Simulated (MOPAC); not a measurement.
# TiSe2 at PM7: moving one setting at a time, part 2 of 2

Which settings matter? One reference run, then one change at a time; some changes are unwise on purpose.

MOPAC 23.2.5. The steps go on from the part before.

**6. Change: method = PM3**

File run.mop:

```
PM3 1SCF GRADIENTS AUX(PRECISION=6) THREADS=1
crystal as a cluster of 3x3x2 conventional cells

Ti 0.000000 1 0.000000 1 0.000000 1
Se -0.000000 1 2.044275 1 1.522577 1
Se 1.770394 1 1.022138 1 4.568053 1
Ti 0.000000 1 0.000000 1 6.090630 1
Se -0.000000 1 2.044275 1 7.613206 1
Se 1.770394 1 1.022138 1 10.658683 1
Ti -1.770394 1 3.066413 1 0.000000 1
Se -1.770394 1 5.110688 1 1.522577 1
Se -0.000000 1 4.088551 1 4.568053 1
Ti -1.770394 1 3.066413 1 6.090630 1
Se -1.770394 1 5.110688 1 7.613206 1
Se -0.000000 1 4.088551 1 10.658683 1
Ti -3.540789 1 6.132826 1 0.000000 1
Se -3.540789 1 8.177101 1 1.522577 1
Se -1.770394 1 7.154963 1 4.568053 1
Ti -3.540789 1 6.132826 1 6.090630 1
Se -3.540789 1 8.177101 1 7.613206 1
Se -1.770394 1 7.154963 1 10.658683 1
Ti 3.540789 1 0.000000 1 0.000000 1
Se 3.540789 1 2.044275 1 1.522577 1
Se 5.311183 1 1.022138 1 4.568053 1
Ti 3.540789 1 0.000000 1 6.090630 1
Se 3.540789 1 2.044275 1 7.613206 1
Se 5.311183 1 1.022138 1 10.658683 1
Ti 1.770394 1 3.066413 1 0.000000 1
Se 1.770394 1 5.110688 1 1.522577 1
Se 3.540789 1 4.088551 1 4.568053 1
Ti 1.770394 1 3.066413 1 6.090630 1
Se 1.770394 1 5.110688 1 7.613206 1
Se 3.540789 1 4.088551 1 10.658683 1
Ti 0.000000 1 6.132826 1 0.000000 1
Se -0.000000 1 8.177101 1 1.522577 1
Se 1.770394 1 7.154963 1 4.568053 1
Ti 0.000000 1 6.132826 1 6.090630 1
Se -0.000000 1 8.177101 1 7.613206 1
Se 1.770394 1 7.154963 1 10.658683 1
Ti 7.081577 1 0.000000 1 0.000000 1
Se 7.081577 1 2.044275 1 1.522577 1
Se 8.851972 1 1.022138 1 4.568053 1
Ti 7.081577 1 0.000000 1 6.090630 1
Se 7.081577 1 2.044275 1 7.613206 1
Se 8.851972 1 1.022138 1 10.658683 1
Ti 5.311183 1 3.066413 1 0.000000 1
Se 5.311183 1 5.110688 1 1.522577 1
Se 7.081577 1 4.088551 1 4.568053 1
Ti 5.311183 1 3.066413 1 6.090630 1
Se 5.311183 1 5.110688 1 7.613206 1
Se 7.081577 1 4.088551 1 10.658683 1
Ti 3.540789 1 6.132826 1 0.000000 1
Se 3.540789 1 8.177101 1 1.522577 1
Se 5.311183 1 7.154963 1 4.568053 1
Ti 3.540789 1 6.132826 1 6.090630 1
Se 3.540789 1 8.177101 1 7.613206 1
Se 5.311183 1 7.154963 1 10.658683 1
Tv 10.622366 1 0.000000 1 0.000000 1
Tv -5.311183 1 9.199239 1 0.000000 1
Tv 0.000000 1 0.000000 1 12.181259 1
```

The run is started by

```bash
> mopac run.mop
```

Log:

```text
[... start of the log left out ...]
    46        Ti          5.3112      3.0664      6.0906
    47        Se          5.3112      5.1107      7.6132
    48        Se          7.0816      4.0886     10.6587
    49        Ti          3.5408      6.1328      0.0000
    50        Se          3.5408      8.1771      1.5226
    51        Se          5.3112      7.1550      4.5681
    52        Ti          3.5408      6.1328      6.0906
    53        Se          3.5408      8.1771      7.6132
    54        Se          5.3112      7.1550     10.6587

 DATA ARE NOT AVAILABLE FOR ELEMENT NO. 22
 Se: (PM3): J. J. P. STEWART, J. COMP. CHEM. 12, 320-341 (1991).

          SOME ELEMENTS HAVE BEEN SPECIFIED FOR WHICH
          NO PARAMETERS ARE AVAILABLE.  CALCULATION STOPPED.

          Parameters for some elements are missing

           Empirical Formula: Ti18 Se36  =    54 atoms

 ******************************************************************************
 *                                                                            *
 *     Error and normal termination messages reported in this calculation     *
 *                                                                            *
 * Parameters for some elements are missing                                   *
 * JOB ENDED NORMALLY                                                         *
 *                                                                            *
 ******************************************************************************

 TOTAL JOB TIME:             0.00 SECONDS

 == MOPAC DONE ==
```

Wall time 0.04 s (1 thread of Arm Neoverse V2, shared host); peak memory 0.014 GiB.

The program refused the job: «Parameters for some elements are missing».

**7. Change: method = PM8**

run.mop, as its differences from that of step 6:

```diff
@@ -1,2 +1,2 @@
-PM3 1SCF GRADIENTS AUX(PRECISION=6) THREADS=1
+PM8 1SCF GRADIENTS AUX(PRECISION=6) THREADS=1
 crystal as a cluster of 3x3x2 conventional cells
```

The run is started by

```bash
> mopac run.mop
```

Log:

```text
[... start of the log left out ...]
    46        Ti          5.3112      3.0664      6.0906
    47        Se          5.3112      5.1107      7.6132
    48        Se          7.0816      4.0886     10.6587
    49        Ti          3.5408      6.1328      0.0000
    50        Se          3.5408      8.1771      1.5226
    51        Se          5.3112      7.1550      4.5681
    52        Ti          3.5408      6.1328      6.0906
    53        Se          3.5408      8.1771      7.6132
    54        Se          5.3112      7.1550     10.6587

 DATA ARE NOT AVAILABLE FOR ELEMENT NO. 22
 DATA ARE NOT AVAILABLE FOR ELEMENT NO. 34

          SOME ELEMENTS HAVE BEEN SPECIFIED FOR WHICH
          NO PARAMETERS ARE AVAILABLE.  CALCULATION STOPPED.

          Parameters for some elements are missing

           Empirical Formula: Ti18 Se36  =    54 atoms

 ******************************************************************************
 *                                                                            *
 *     Error and normal termination messages reported in this calculation     *
 *                                                                            *
 * Parameters for some elements are missing                                   *
 * JOB ENDED NORMALLY                                                         *
 *                                                                            *
 ******************************************************************************

 TOTAL JOB TIME:             0.00 SECONDS

 == MOPAC DONE ==
```

It took 0.04 s on 1 thread of Arm Neoverse V2, shared host; peak memory 0.013 GiB.

The program refused the job: «Parameters for some elements are missing».

**8. Change: cluster = 1x1x1**

File run.mop:

```
PM7 1SCF GRADIENTS AUX(PRECISION=6) THREADS=1
crystal as a cluster of 1x1x1 conventional cells

Ti 0.000000 1 0.000000 1 0.000000 1
Se -0.000000 1 2.044275 1 1.522577 1
Se 1.770394 1 1.022138 1 4.568053 1
Tv 3.540789 1 0.000000 1 0.000000 1
Tv -1.770394 1 3.066413 1 0.000000 1
Tv 0.000000 1 0.000000 1 6.090630 1
```

The run is started by

```bash
> mopac run.mop
```

Log:

```text
[... start of the log left out ...]
     1        Ti          0.0000      0.0000      0.0000
     2        Se         -0.0000      2.0443      1.5226
     3        Se          1.7704      1.0221      4.5681

 General Reference for PM7:
 "Optimization of Parameters for Semiempirical Methods VI: More Modifications to the
 NDDO Approximations and Re-optimization of Parameters", J. J. P. Stewart, J. Mol. Mod., 1:32, 19 (2013)

           Empirical Formula: Ti Se2  =     3 atoms

          Translation vector length 1:    3.541 Angstroms
          Translation vector length 2:    3.541 Angstroms
          Translation vector length 3:    6.091 Angstroms

          Distance between faces 2 and 3 is unreasonably small: 3.066 Angstroms, min: 4.000
          Distance between faces 1 and 3 is unreasonably small: 3.066 Angstroms, min: 4.000

          One or more translation vectors are unreasonably small
          To over-ride this safety check, add keyword 'GEO-OK'

 ******************************************************************************
 *                                                                            *
 *     Error and normal termination messages reported in this calculation     *
 *                                                                            *
 * One or more translation vectors are unreasonably small                     *
 * JOB ENDED NORMALLY                                                         *
 *                                                                            *
 ******************************************************************************

 TOTAL JOB TIME:             0.00 SECONDS

 == MOPAC DONE ==
```

Wall time 0.04 s (1 thread of Arm Neoverse V2, shared host); peak memory 0.014 GiB.

The program refused the job.

**9. Change: cluster = 4x4x3**

File run.mop:

```
PM7 1SCF GRADIENTS AUX(PRECISION=6) THREADS=1
crystal as a cluster of 4x4x3 conventional cells

Ti 0.000000 1 0.000000 1 0.000000 1
Se -0.000000 1 2.044275 1 1.522577 1
Se 1.770394 1 1.022138 1 4.568053 1
Ti 0.000000 1 0.000000 1 6.090630 1
Se -0.000000 1 2.044275 1 7.613206 1
Se 1.770394 1 1.022138 1 10.658683 1
Ti 0.000000 1 0.000000 1 12.181259 1
Se -0.000000 1 2.044275 1 13.703836 1
Se 1.770394 1 1.022138 1 16.749312 1
Ti -1.770394 1 3.066413 1 0.000000 1
[... 133 more atoms ...]
Se 7.081577 1 10.221376 1 16.749312 1
Tv 14.163155 1 0.000000 1 0.000000 1
Tv -7.081577 1 12.265652 1 0.000000 1
Tv 0.000000 1 0.000000 1 18.271889 1
```

The run is started by

```bash
> mopac run.mop
```

Log:

```text
[... start of the log left out ...]
   121        Ti          8.8520      3.0664      6.0906
   122        Se          8.8520      5.1107      7.6132
   123        Se         10.6224      4.0886     10.6587
   124        Ti          8.8520      3.0664     12.1813
   125        Se          8.8520      5.1107     13.7038
   126        Se         10.6224      4.0886     16.7493
   127        Ti          7.0816      6.1328      0.0000
   128        Se          7.0816      8.1771      1.5226
   129        Se          8.8520      7.1550      4.5681
   130        Ti          7.0816      6.1328      6.0906
   131        Se          7.0816      8.1771      7.6132
   132        Se          8.8520      7.1550     10.6587
   133        Ti          7.0816      6.1328     12.1813
   134        Se          7.0816      8.1771     13.7038
   135        Se          8.8520      7.1550     16.7493
   136        Ti          5.3112      9.1992      0.0000
   137        Se          5.3112     11.2435      1.5226
   138        Se          7.0816     10.2214      4.5681
   139        Ti          5.3112      9.1992      6.0906
   140        Se          5.3112     11.2435      7.6132
   141        Se          7.0816     10.2214     10.6587
   142        Ti          5.3112      9.1992     12.1813
   143        Se          5.3112     11.2435     13.7038
   144        Se          7.0816     10.2214     16.7493

 General Reference for PM7:
 "Optimization of Parameters for Semiempirical Methods VI: More Modifications to the
 NDDO Approximations and Re-optimization of Parameters", J. J. P. Stewart, J. Mol. Mod., 1:32, 19 (2013)

           Empirical Formula: Ti48 Se96  =   144 atoms

      RHF CALCULATION, NO. OF DOUBLY OCCUPIED LEVELS = 384
```

It took 5 min on 1 thread of Arm Neoverse V2, shared host.

The run met its time limit.

**10. Results**

What follows sums up all 2 parts.

| change | ends | gap (eV) | energy (meV/atom) | pressure (GPa) | time |
| --- | --- | --- | --- | --- | --- |
| none | converged | 3.47 | 0 | – | 27 s |
| method = RM1 | refused | – | – | – | 0.04 s |
| method = PM6-D3H4 | converged | -0.24 | – | – | 1.9 min |
| method = MNDOD | refused | – | – | – | 0.05 s |
| method = PM3 | refused | – | – | – | 0.04 s |
| method = PM8 | refused | – | – | – | 0.04 s |
| cluster = 1x1x1 | refused | – | – | – | 0.04 s |
| cluster = 4x4x3 | time limit | – | – | – | 5 min |

The first row holds values, the others changes from it. Keys are the program's: temperature in eV (tblite) or K (CP2K), cutoffs in Ry, CUTOFP in Å. 6 of the 7 changes gave no result. The reference state itself is unphysical, so no row gives a property of the crystal; the table shows only how the method answers to its settings.
